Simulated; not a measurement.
## GdBi: the change of pressure with volume scale

Periodic Kohn-Sham DFT of a crystal at fixed atoms, scaled to volume_scale times the given cell; pressure positive in compression, energy less spherical unpolarised free atoms, largest_vzz the field gradient of largest size among the nuclei. The results are calculated, by an electronic-structure code.

The cell before it is scaled or strained (space group Fm-3m, No. 225):
```
cell vectors (Å)
   0.0000     3.2036     3.2036
   3.2036     0.0000     3.2036
   3.2036     3.2036     0.0000
atoms (fractions of the cell vectors)
Gd  0.00000  0.00000  0.00000
Bi  0.50000  0.50000  0.50000
```

Settings of every row: method frozen-core PAW; functional PBE; relativity scalar; k mesh 11x11x11; filling fermi-dirac; smearing width 0.05 eV; wave cutoff 420 eV; paw set soft_2.

Atom:
| element | start moment (bohr magneton) |
| --- | --- |
| Gd | 7 |
| Bi | 0 |

Limits: no spin-orbit coupling on heavy atoms; open f shell, the state may not be the lowest; the cell comes from a prototype or a list of computed structures and needn't be the stable phase; with one magnetic atom in the cell only parallel moments are possible.

| row | volume scale | V (Å³/atom) | pressure (GPa) | cell moment (bohr magneton) |
| --- | --- | --- | --- | --- |
| 1 | 0.95 | 31.235 | 2.8 | 6.985 |
| 2 | 0.975 | 32.057 | ? | ? |
| 3 | 1 | 32.878 | -0.008 | 6.981 |
| 4 | 1.025 | 33.701 | -1.149 | 6.976 |
| 5 | 1.05 | 34.523 | -2.152 | 6.972 |

Question: what pressure should row 2 give?

Worked fit of pressure. Take u = (V_r/V)^(2/3) − 1 with V_r = 33.29 Å³ an atom, which is twice the finite (Eulerian) strain; such expansions in the strain, on which the Birch-Murnaghan equation of state is built, carry the rest volume and the bulk modulus. The shown rows have u = 0.04339, 0.00834, -0.00815, -0.02395. Least squares give pressure = −0.5994 + 69.587 × u + 201.6 × u² GPa; a straight line predicts inner rows, each left out in turn, worse (root mean square 0.14 against 0.0084 GPa). The rows lie off it by 0.000, -0.003, 0.004, -0.002. The withheld row has u = 0.02548, so the fit gives −0.5994 + 69.587 × (0.02548) + 201.6 × (0.02548)² = 1.305 GPa.

The calculation gave 1.299 GPa. The fit lies 0.006 GPa (0.12 % of the column's range) above it; its largest miss of a shown row is 0.004 GPa.

The other values of row 2: cell moment 6.984 bohr magneton.

Timing: 5 timed runs behind this (inputs of 2 atoms) needed 11 to 24 s of wall time each (median 13 s), on one thread of Intel Xeon Platinum 8488C (Sapphire Rapids). Launch command: `dft run input.yaml --threads 1 --pin off --max-ram 3072MiB --backend cpu --events-out ev --progress --plain --runs-dir out`. The hosts were shared with other jobs. The program was a development build.
